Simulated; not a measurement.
## Levels of theory for MoGe₂As₄ (MoSi2N4-type monolayer)

All numbers come from a PAW code. Non-magnetic throughout. Whether this structure exists isn't addressed.

Structure: a free-standing MoSi2N4-type monolayer of MoGe₂As₄, at its r2SCAN minimum. In-plane lattice: a = 3.662 Å, b = 3.662 Å, γ = 120.0°; thickness between the outer nuclei 10.04 Å. Around Mo lie 6 As at 2.57 Å; around As lie 1 Ge at 2.41 Å and 3 Mo at 2.57 Å; around Ge lie 4 As at 2.41 Å; around As lie 3 Ge at 2.41 Å.

```
CELL_PARAMETERS angstrom
3.66180 0.00000 0.00000
-1.83090 3.17121 0.00000
0.00000 0.00000 43.75110
ATOMIC_POSITIONS crystal
Mo 0.00000 0.00000 0.29714
As 0.33333 0.66667 0.33049
As 0.33333 0.66667 0.26378
Ge 0.33333 0.66667 0.38561
Ge 0.33333 0.66667 0.20866
As 0.66667 0.33333 0.41186
As 0.66667 0.33333 0.18241
```
Periodic in the plane only; c spans the vacuum.

Relaxed lattice by functional, symmetry kept:
```json
{"functional": "PBE", "k mesh": "12×12×1", "a (Å)": "3.688", "thickness (Å)": "10.18"}
{"functional": "r2SCAN", "k mesh": "12×12×1", "a (Å)": "3.662", "thickness (Å)": "10.04"}
```

Band edges at fixed r2SCAN geometry:
```json
{"level": "PBE", "k mesh": "12×12×1", "gap (eV)": "0.48", "kind": "indirect", "edges": "Γ–M (0.10) → K", "least direct gap (eV)": "0.54", "rough cost": "40 core-seconds"}
{"level": "PBE+SOC", "k mesh": "12×12×1", "gap (eV)": "0.44", "kind": "direct", "edges": "K", "least direct gap (eV)": "0.44", "rough cost": "3 core-minutes"}
{"level": "r2SCAN", "k mesh": "12×12×1", "gap (eV)": "0.55", "kind": "indirect", "edges": "Γ–M (0.08) → K", "least direct gap (eV)": "0.60", "rough cost": "50 core-seconds"}
{"level": "HSE06", "k mesh": "6×6×1", "gap (eV)": "0.76", "kind": "direct", "edges": "K", "least direct gap (eV)": "0.76", "rough cost": "40 core-minutes"}
{"level": "PBE0", "k mesh": "6×6×1", "gap (eV)": "1.34", "kind": "direct", "edges": "K", "least direct gap (eV)": "1.34", "rough cost": "40 core-minutes"}
```
PBE, PBE+SOC: smearing of 0.02 eV; the others have fixed occupations.
Wave cutoffs: 420 eV, 500 eV (r2SCAN).
Points off the special ones are mesh points or PBE's searched band edges, reused at the other levels.
Costs come from shared machines and give only the order; PBE's includes the band path. The runs had 4 threads of AMD EPYC 9R45 96-Core Processor (Zen 5), with other jobs on the host.

The HSE06 gap is direct at K: 0.76 eV. Spin-orbit coupling changes the PBE gap by -0.035 eV, to 0.44 eV, and turns it direct.

r2SCAN covers 26 % of the step from PBE to HSE06, while HSE06 needs about 40 times r2SCAN's rough cost (on a coarser mesh). For gaps to 0.1 eV, spin-orbit coupling (up to 0.10 eV here) is at the margin. The levels disagree on the kind of gap: direct with PBE+SOC, HSE06, PBE0; indirect with PBE, r2SCAN.

Only the levels marked +SOC include spin-orbit coupling.

For some runs the program warns that the potential is rough where the density is thin, which bears on empty states near the vacuum.
